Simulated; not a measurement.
CrSn4, a cell with some sites substituted

```yaml
crystal:
  lattice:
    - [0.00586, 4.69593, 0.09804]
    - [4.48063, 0.00586, 0.06641]
    - [2.16285, 2.23220, -5.80375]
  atoms:
    - { symbol: Cr, position: [0.00680, 0.98220, 0.01586] }
    - { symbol: Sn, position: [0.37080, 0.33499, 0.24345] }
    - { symbol: Sn, position: [0.64831, 0.64479, 0.74854] }
    - { symbol: Sn, position: [0.73665, 0.24263, 0.51504] }
    - { symbol: Sn, position: [0.27382, 0.70791, 0.52185] }
```

The numbers come from plane-wave PAW DFT: PBE, spin-orbit coupling, 420 eV, 4×4×3 (shifted by 0, 0.5, 0 steps) k points, gaussian occupations (width 0.0259 eV). Nothing was relaxed.

Magnetic state (reached from a saved solution, and it need not be the lowest): Cr1 along (-0.20, -0.22, 0.95).

(1) What does the stress say?

(2) Which element gives electrons and which takes them?

(3) Metal or insulator?

(4) Is it stable against the elements?

(5) Give the spin moments.

(6) Which atom feels the largest force, and which way?

Origin: a cell with some sites substituted, so it need not be a known compound. Caveats: the k mesh is coarse if the cell is a metal; atoms or cell far from equilibrium; the SCF threshold is loose for a stress.

Answers

(1) The pressure is 17.6 GPa (compression positive), so with the atoms held at these fractions the cell would first expand; the forces are large, so a full relaxation may end otherwise. The principal stresses 11.7, 18.0, 23.1 GPa differ, so its shape would change too.

(2) Bader charges in e: Cr +0.37, Sn -0.19 to -0.00. In the mean Cr gives up most and Sn takes most.

(3) It is a metal, with about 2.6 states/eV a cell as the mean within 0.25 eV of the Fermi level, mostly Sn p (49 %), Sn s (18 %) and Cr d (16 %).

(4) 1.03 eV an atom against the elements' usual phases (free molecules for gases, crystals otherwise, with no correction for O₂ or N₂), so at this geometry it isn't bound against them. Relaxing would lower it.

(5) Cr1 4.73 μB of spin moment in Bader basins; net size 5.09 μB a cell.

(6) The largest is on Sn3: 4.63 eV/Å, components (-0.15, 1.67, -4.32). It makes 123° with the line to a nearest neighbour, Sn4 at 2.59 Å.

Time and hardware: the run behind this (5 atoms in its input) took 3.6 min on 2 threads (processor not recorded). The program was a development build.
